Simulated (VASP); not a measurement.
MgZn2O3: relaxation of cell and atoms with PBE

The system is MgZn2O3.

```xyz
6
Lattice="4.8403 -2.1076 0.0000 4.8403 2.1076 0.0000 -0.6306 0.0000 3.1448" Properties=species:S:1:pos:R:3 pbc="T T T"
Mg    0.0000    0.0000    0.0000
Zn    2.9848    0.0000    1.3251
Zn    6.0652    0.0000    1.8196
O     1.0482    0.0000    1.8528
O     4.8403    0.0000    0.0000
O     8.0018    0.0000    1.2920
```

The cell was built by a generator and needn't be a form met in nature.

* Program: VASP 6.6.1
* Task: relaxation of cell and atoms
* Functional: PBE
* Potentials or basis: VASP PAW PBE potentials, release 64 (Mg, Zn, O)
* Cutoff: 520 eV
* k mesh: 4 × 4 × 4
* Occupations: gaussian, width 0.15 eV
* Spin: no spin polarisation
* Further INCAR settings: PREC = Normal; ALGO = Fast; EDIFF = 0.0001; IBRION = 2; EDIFFG = -0.08; NSW = 24; ISIF = 3

```
Relaxed volume                         : 10.46 Å³/atom
Relaxed cell                           : a = 5.230 Å, b = 5.230 Å, c = 3.136 Å, α = 99.21°, β = 99.21°, γ = 48.00°
Space group after relaxing (to 0.05 Å) : C2/m (No. 12)
Energy gained by relaxing              : 20.5 meV/atom
Ionic steps                            : 11
Pressure after relaxing                : 0.0 GPa
Largest force after relaxing           : 0.066 eV/Å
Band gap on the k mesh                 : 1.08 eV, indirect (least direct gap 1.71 eV)
```

Forces on the atoms (eV/Å):
```
Mg   0.000  0.000  0.000
Zn   0.030  0.000 -0.059
Zn  -0.030  0.000  0.059
O   -0.014  0.000 -0.016
O    0.000  0.000  0.000
O    0.014  0.000  0.016
```

Stress tensor (GPa, compression positive):
```
 0.16  0.00 -0.25
 0.00  0.20  0.00
-0.25  0.00 -0.29
```

Step by step:
| step | energy change (eV) | largest force (eV/Å) | pressure (GPa) | volume (Å³) |
| --- | --- | --- | --- | --- |
| 1 | 0.0000 | 0.9184 | -2.40 | 64.16 |
| 2 | -0.0887 | 0.4322 | 0.90 | 62.68 |
| 3 | -0.1008 | 0.1868 | 2.88 | 61.83 |
| 4 | -0.1138 | 0.2427 | -1.04 | 63.12 |
| 5 | -0.1153 | 0.1839 | 0.02 | 62.78 |
| 6 | -0.1196 | 0.0997 | 0.16 | 62.88 |
| 7 | -0.1205 | 0.1046 | -0.92 | 62.95 |
| 8 | -0.1206 | 0.1242 | 1.40 | 62.59 |
| 9 | -0.1209 | 0.1179 | 0.77 | 62.74 |
| 10 | -0.1209 | 0.1168 | 0.52 | 62.78 |
| 11 | -0.1227 | 0.0660 | 0.03 | 62.77 |

Final structure:
```
CELL_PARAMETERS angstrom
4.77782 -2.12713 0.05665
4.77782 2.12713 0.05665
-0.58614 0.00000 3.08109
ATOMIC_POSITIONS crystal
Mg 0.00000 0.00000 0.00000
Zn 0.34315 0.34315 0.41098
Zn 0.65685 0.65685 0.58902
O 0.15156 0.15156 0.59094
O 0.50000 0.50000 0.00000
O 0.84844 0.84844 0.40906
```

Levels at points of the mesh, in eV from the valence-band top:
| k point | band 18 | band 19 | band 20 | band 21 | band 22 | band 23 | band 24 | band 25 | band 26 |
| --- | --- | --- | --- | --- | --- | --- | --- | --- | --- |
| (0.00, 0.00, 0.00) | -1.85 | -1.34 | -1.23 | -1.14 | -0.63 | 1.08 | 6.59 | 7.46 | 9.60 |
| (0.50, 0.00, 0.00) | -1.26 | -1.15 | -1.05 | -0.85 | -0.12 | 4.89 | 5.48 | 5.76 | 9.14 |
| (0.50, 0.50, 0.00) | -2.10 | -1.76 | -1.56 | -1.31 | -0.69 | 3.43 | 4.29 | 7.06 | 9.68 |
| (0.00, 0.00, 0.50) | -2.33 | -2.31 | -2.15 | -1.78 | -1.35 | 4.41 | 5.86 | 7.04 | 9.60 |
| (0.50, 0.00, 0.50) | -2.35 | -2.12 | -1.20 | -1.03 | 0.00 | 5.10 | 6.89 | 7.03 | 8.55 |
| (0.50, 0.50, 0.50) | -2.34 | -2.25 | -2.01 | -1.71 | -1.06 | 4.51 | 5.89 | 7.23 | 8.70 |

It took 87 s on 1 thread of AMD EPYC 9R45 96-Core Processor (Zen 5), with other jobs on the host, peak memory 0.14 GiB.

Caveat: the k mesh is coarse (spacing up to 0.50 Å⁻¹), so the values aren't converged; the relaxation stopped at a loose force limit of 0.08 eV/Å, so its end isn't a converged minimum. As with any semilocal functional, this PBE gap is likely too small.
